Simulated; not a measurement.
**YPt₃ in the AuCu3-type structure**

The computed numbers are results of PBE, scalar-relativistic (no spin polarisation) in a plane-wave PAW code at 420 eV, 8×8×8 k-mesh, Gaussian smearing of 0.05 eV; PAW files: the program's generated set soft_2.

```xyz
4
Lattice="4.1238 0.0000 0.0000 0.0000 4.1238 0.0000 0.0000 0.0000 4.1238" Properties=species:S:1:pos:R:3 pbc="T T T"
Y     0.0000    0.0000    0.0000
Pt    0.0000    2.0619    2.0619
Pt    2.0619    2.0619    0.0000
Pt    2.0619    0.0000    2.0619
```

The start was a prototype's sites filled with these elements; the Crystallography Open Database holds the compound in this structure.

The run above is the reference. The same cell was run again with other input settings; several of them aren't fit for production, so the rows show the settings' effect and aren't properties of the material.

```tsv
keys changed	outcome	ΔE (meV/atom)	P (GPa)	gap on the mesh (eV)	cell moment (μB)	largest force component (eV/Å)	SCF iterations	rough core-seconds	new warnings
none (reference)	converged	0.0	0.0	metal	–	0.000	–	–	–
hamiltonian.xc: "pbe" → "lda"; scf.n_extra_bands: 4; kpoints.mp_grid.grid: [8, 8, 8] → [5, 5, 5]	converged	–	-12.0	metal	–	0.000	6	2.2	–
hamiltonian.pseudopotentials: {"kind": "nc"}	converged	–	3.7	metal	–	0.000	8	7	cutoff below recommended
hamiltonian.xc: "pbe" → "rpbe"	converged	–	3.5	metal	–	0.000	6	6	–
basis.ecutwfc: 420 → "500 eV"; accuracy: "high"; hamiltonian.hubbard: {"sites": [{"species": "Y", "l": "d", "u_eff": 8.0}], "double_counting": "amf"}	converged	–	0.0	metal	–	0.000	11	16	filled band counts differ across k points
scf.occupations.width: 0.05 → null; scf.occupations.method: "gaussian" → "tetrahedron"	converged	-2.8	0.0	metal	–	0.000	6	5	band table not solved further; tetrahedron derivatives may miss energy slope
basis.ecutrho_ratio: 4 → 6	converged	0.0	0.0	metal	–	0.000	6	6	–
scf.n_extra_bands: 16	converged	0.0	0.0	metal	–	0.000	6	9	–
```

ΔE is the energy with the smearing extrapolated to zero. It is left out where the change alters the Hamiltonian or the spin treatment. The varied runs start from atomic densities (corrected by the program's trained start where that serves), with the default search for lower states unless a row changes it.

(1) What happens with these changes: scf.mixing.algorithm: "broyden"; scf.mixing.beta: 0.2; scf.mixing.ndim: 8; hamiltonian.hubbard: {"sites": [{"species": "Y", "l": "d", "u_eff": 6.0}], "double_counting": "amf"}?

(2) What happens with these changes: hamiltonian.dispersion: "d3bj"; basis.ecutwfc: 420 → "700 eV"; hamiltonian.hubbard: {"sites": [{"species": "Y", "l": "d", "u_eff": 3.0}], "double_counting": "fll"}?

Answers:

(1) outcome converged, P (GPa) 0.0, gap on the mesh (eV) metal, largest force component (eV/Å) 0.000, SCF iterations 14, rough core-seconds 13, new warnings filled band counts differ across k points.

(2) outcome converged, P (GPa) -2.6, gap on the mesh (eV) metal, largest force component (eV/Å) 0.000, SCF iterations 8, rough core-seconds 21, new warnings filled band counts differ across k points.

Other pseudopotential files need their own cutoff; where it is too low, pressure and moments show the cutoff and not the files.

The pair part of a dispersion correction pulls inward (a three-body part mostly pushes out), and in metals and ionic crystals with large ions it often overbinds.

Of the reference: For elements this heavy, spin–orbit coupling would shift levels and gaps; it isn't included here. The relaxed cell is 4 % larger in volume than the cell of this structure in the Crystallography Open Database (16.84 Å³/atom, 1973).

Hardware for the timed runs behind this: 2 threads of Intel Xeon at 2.7 GHz. The hosts were shared with other jobs. The program was a development build.
